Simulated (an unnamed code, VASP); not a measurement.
# BP: VASP beside the unnamed code

```
B P
1.0
     3.06300    0.00000    0.00000
    -1.53150    2.65264    0.00000
     0.00000    0.00000   28.00000
B P
1 1
Direct
  0.33333 0.66667 0.51786
  0.66667 0.33333 0.48214
```

Alike in both runs: task single point; functional LDA; k mesh 12 × 12 × 1; occupations gaussian, width 0.02 eV; no spin polarisation.

```csv
,VASP,unnamed code
version,VASP 6.6.1,unnamed code
potentials or method,"VASP PAW LDA potentials, release 64 (B, P)","scalar-relativistic, plane waves, PAW"
plane-wave cutoff (eV),520,420
valence electrons in the cell,8,8
```

```csv
,VASP,unnamed code,unnamed code less VASP
gap on the k mesh at the Fermi level (eV),none,none,-
rms of the force components (eV/Å),2.541,2.554,+0.0130
"work function, face that differs most (eV)",4.47,4.46,-0.008
```

Atom by atom the forces differ by 0.013 eV/Å (rms over components). A gap of «none» marks a metal or a gap that the smearing closes.

Cost of the runs:

|  | VASP | unnamed code |
| --- | --- | --- |
| wall time | not given | 4.8 s |
| run on | 1 core | 1 thread |
| processor | Intel Xeon Platinum 8259CL (Skylake/Cascade Lake) | Intel Xeon Platinum 8375C (Ice Lake) |
| launch command | `mpirun -np 1 vasp_std > vasp.out` | `dft run input.yaml --threads 1 --pin off --max-ram 3072MiB --backend cpu --events-out ev --progress --plain --runs-dir out` |

Each time is that of a single run on a host shared with other jobs, which can slow it. A time includes anything else that the run computed. The unnamed code was a development build. These times show the scale of the cost.
